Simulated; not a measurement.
All numbers below come from DFT PBE, scalar-relativistic, plane waves, PAW. Settings: cutoff 420 eV, Γ-centred meshes spaced at most about 0.3 Å⁻¹, and about 0.25 Å⁻¹ or finer for metals (2π included), Gaussian smearing. No spin polarisation.

These are static total energies at zero pressure.

Two forms of W3C were relaxed alike.

1.

```
W C
1.0
     4.24660    0.00000    0.00000
     0.00000    4.24660    0.00000
     0.00000    0.00000    3.11198
W C
3 1
Direct
  0.00000 0.50000 0.50000
  0.50000 0.00000 0.50000
  0.50000 0.50000 0.00000
  0.00000 0.00000 0.00000
```

2.

```
W C
1.0
     4.10222    0.00000    0.00000
     0.00000    4.10222    0.00000
     0.00000    0.00000    4.10222
W C
3 1
Direct
  0.50000 0.00000 0.00000
  0.00000 0.50000 0.00000
  0.00000 0.00000 0.50000
  0.00000 0.00000 0.00000
```

Question: Which is lower in energy, and by how much?

Answer: Cell 2 is lower, by 160 meV/atom. Cell 1 has W and C ordered on bcc sites, space group P4/mmm (No. 123), 14.0 Å³/atom and no gap on its mesh; cell 2 has the anti-ReO3 type, space group Pm-3m (No. 221), 17.3 Å³/atom and no gap. Counting W atoms around C (those within 1.25 times the shortest such distance or 1.15 times the sum of covalent radii, 1.27 where that leaves under three; a plus sign parts nearer from farther groups), cell 1 has C 8+4 and cell 2 has C 6. The lower one is the more open, so pressure narrows the difference. Even the lower one lies +1.14 eV/atom against the reference forms of the elements (uncorrected), so neither is stable at this level. In cell 1, W on a site of symmetry mmm is surrounded by 4 C at 2.63 Å, 4 W at 2.63 Å and 6 W at 3.00–3.11 Å; W on a site of symmetry 4/mmm has 8 W at 2.63 Å, 4 C at 3.00 Å and 2 W at 3.11 Å; C is surrounded by 8 W at 2.63 Å, 4 W at 3.00 Å and 2 C at 3.11 Å. In cell 2, W has 2 C at 2.05 Å and 8 W at 2.90 Å; around C lie 6 W at 2.05 Å. Both come from invented guesses. The lowest form computed isn't among them: it has space group R-3c (No. 167), 13.6 Å³/atom and lies 1.10 eV/atom below the best shown.

Spin–orbit coupling, which can matter for W, is left out. Cells relaxed within their symmetry can be saddle points. Some candidate types were left out of the draw beforehand, so a known form may be missing.
